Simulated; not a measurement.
# NiS2: a single-point run

Wanted: a converged single-point run for NiS2, and a check of what comes out. The structure is shown as the input types it. The cell is built on a prototype (CdCl2 type) and needn't be the phase found in nature.

Method: density functional or hybrid calculation with the settings of its input, plane waves (as first typed).

2 further runs of the same task are left out: 1 for a known fault of the program, 1 that didn't finish.

**1. Starting point**

Symmetry: R-3m, No. 166, trigonal system. The conventional cell has a = 3.310 Å, b = 3.310 Å, c = 15.934 Å, α = 90.00°, β = 90.00°, γ = 120.00°. Ni (site symmetry -3m) has 6 S at 2.25 Å as nearest neighbours. S (site symmetry 3m) has 3 Ni at 2.25 Å as nearest neighbours.

Coordinates:

```
CELL_PARAMETERS angstrom
1.65507 0.95555 5.31124
-1.65507 0.95555 5.31124
0.00000 -1.91110 5.31124
ATOMIC_POSITIONS crystal
Ni 0.00000 0.00000 0.00000
S 0.25937 0.25937 0.25937
S 0.74063 0.74063 0.74063
```

**2. Running it**

File input.yaml:

```yaml
crystal:
  lattice:
    - [1.6550653282, 0.9555524128, 5.3112369122]
    - [-1.6550653282, 0.9555524128, 5.3112369122]
    - [0.0, -1.9111048255, 5.3112369122]
  atoms:
    - { symbol: Ni, position: [0.0, 0.0, 0.0] }
    - { symbol: S, position: [0.2593667116, 0.2593667116, 0.2593667116] }
    - { symbol: S, position: [0.7406332884, 0.7406332884, 0.7406332884] }
kpoints:
  mp_grid: { grid: [6, 6, 6] }
hamiltonian:
  xc: r2scan
scf:
  occupations: { method: fermi_dirac, width: 0.02 }
  n_extra_bands: 4
  max_iter: 68
output:
  forces: true
  stress: true
  eigenvalues: true
basis:
  ecutrho_ratio: 2
```

Command:

```bash
$ dft run input.yaml --threads 4 --pin off --max-ram 3686MiB --backend cpu --events-out ev --progress --plain --runs-dir out
```

What happens when this is run?

This run ends as converged, with warnings (cutoff below recommended). Its log warns: «basis.ecutrho_ratio = 2 (ecutrho = 1000 eV) is below the records' recommended 2000 eV»

Look at the input: basis.ecutrho_ratio is 2. The grid or cutoff for the density and potential is too coarse for the wavefunction basis: a density holds Fourier components up to twice the waves' wavevector.

Run again and compare: delete basis.ecutrho_ratio (the default then holds).

Of two timed runs behind this (inputs of 3 atoms), the shorter needed 3.4 s of wall time and the longer 4 s, on 4 threads (processor not recorded). For example: r2SCAN single point, 3.4 s. The program was a development build.
